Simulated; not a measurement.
# Trial structures of ScW3: starts and ends

All numbers below come from DFT PBE, scalar-relativistic, plane waves, PAW. Settings: cutoff 420 eV, Γ-centred meshes spaced at most about 0.3 Å⁻¹, and about 0.25 Å⁻¹ or finer for metals (2π included), Gaussian smearing. No spin polarisation in the final relaxations.

Each guess was relaxed in cell and atoms at zero pressure, within the symmetry of its start. These are static total energies at zero pressure. Coordination counts all near atoms (those within 1.25 times the shortest distance at each site; a plus sign parts nearer from farther groups).

```
guess   made from  start group  V start (Å³/atom)            end group  V end (Å³/atom)  coordination at the end  gap on mesh (eV)  E over the lowest end (meV/atom)
    1  ZnCo3 type        Fm-3m               17.6  Fm-3m (BiF3 (D0_3))             16.8            Sc 8+6, W 8+6                 0                                 0
    2  Nb3Ga type        Pm-3n               18.1          Pm-3n (A15)             17.1            Sc 12, W 2+12                 0                                96
    3  Pr3In type        Pm-3m               19.6                    ?                ?                        ?                 ?                                 ?
    4  MgPt3 type       P4/mmm               15.1               P4/mmm             16.9            Sc 8+6, W 8+6                 0                                57
```

Guess 3 as it starts:

```yaml
crystal:
  lattice:
    - [4.27727, 0.00000, 0.00000]
    - [0.00000, 4.27727, 0.00000]
    - [0.00000, 0.00000, 4.27727]
  atoms:
    - { symbol: Sc, position: [0.00000, 0.00000, 0.00000] }
    - { symbol: W, position: [0.00000, 0.50000, 0.50000] }
    - { symbol: W, position: [0.50000, 0.50000, 0.00000] }
    - { symbol: W, position: [0.50000, 0.00000, 0.50000] }
```

**Question.** Predict the end of this guess and its energy over the lowest end.

**Answer.** It ends in the Cu3Au (L1_2) type, space group Pm-3m (No. 221), with a = 4.111 Å, 17.4 Å³/atom and no gap. It lies 0.35 eV/atom over the lowest end, above guess 2 and so the highest of the set. Counting all near atoms, this end has Sc 12, W 12 and the lowest (guess 1) has Sc 8+6, W 8+6.

```cif
data_structure
_symmetry_space_group_name_H-M 'P 1'
_symmetry_Int_Tables_number 1
_cell_length_a 4.1115
_cell_length_b 4.1115
_cell_length_c 4.1115
_cell_angle_alpha 90.000
_cell_angle_beta 90.000
_cell_angle_gamma 90.000
_cell_volume 69.50
loop_
_atom_site_label
_atom_site_type_symbol
_atom_site_fract_x
_atom_site_fract_y
_atom_site_fract_z
_atom_site_occupancy
Sc1 Sc 0.00000 0.00000 0.00000 1
W1 W 0.00000 0.50000 0.50000 1
W2 W 0.50000 0.50000 0.00000 1
W3 W 0.50000 0.00000 0.50000 1
```

Energies over the elements count from the elements' standard structures at the same level, with no fitted energy shifts.

**Question.** Is the lowest end bound against the elements?

**Answer.** No: its formation energy is +0.22 eV/atom. A positive value: parting into the elements would lower its energy.

These runs have no spin–orbit coupling, which can matter for W. With atoms moved at random, P4/mmm came back. Other cells relaxed within their symmetry can be saddle points. A lower structure may well exist outside this small set. Some structure types and database cells were kept out of the candidates from the start, so a known form may be missing.

Cost: 4 of the runs behind this (PBE cell relaxation; inputs of 4 to 8 atoms) needed 50 to 78 s of wall time each, on one thread of Intel Xeon at 2.7 GHz. Launch command: `dft run input.yaml --threads 1 --pin off --max-ram 2560MiB --backend cpu --events-out ev --progress --plain --runs-dir out`. The hosts were shared, so the times are rough. The program was a development build.
